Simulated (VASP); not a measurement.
Here is a VASP 6.6.1 calculation.

The input INCAR:

```
SYSTEM = AlP
PREC = Accurate
ENCUT = 520
EDIFF = 1E-7
ISMEAR = 0
SIGMA = 0.02
LREAL = .FALSE.
LASPH = .TRUE.
NELM = 100
ALGO = Fast
ISIF = 2
LWAVE = .FALSE.
LCHARG = .TRUE.
GGA = CA
LELF = .TRUE.
LVHAR = .TRUE.
NBANDS = 16
```

Contents of KPOINTS:

```
Automatic mesh
0
G
  8 6 8
  0 0 0
```

File POSCAR:

```
AlP
1.0
    3.9554811115      0.0000000000      0.0000000000
    0.0000000000      5.5938950236      0.0000000000
    0.0000000000      0.0000000000      3.7766736235
Al P
2 2
Direct
    0.0000000000      0.0030307052      0.0000000000
    0.5000000000      0.5030307052      0.5000000000
    0.5000000000      0.2469692948      0.0000000000
    0.0000000000      0.7469692948      0.5000000000
```

Potentials or basis: VASP PAW LDA potentials, release 64 (Al, P).

The run is started by

```console
$ cat potpaw_LDA.64/Al/POTCAR potpaw_LDA.64/P/POTCAR > POTCAR
$ mpirun -np 1 vasp_std > vasp.out
```

Question: Predict the band gap on the k mesh.

Answer: 1.21 eV.

Question: Estimate the pressure.

Answer: -3.4 GPa.

Stress tensor (GPa, compression positive):
```
-5.65  0.00  0.00
 0.00 -4.49  0.00
 0.00  0.00  0.06
```

A k mesh can miss the band edges.

Timing: the LDA single point behind this (4 atoms in its input) took 74 s on one MPI rank of Intel Xeon Platinum 8488C (Sapphire Rapids). The host was shared, so the time is rough.
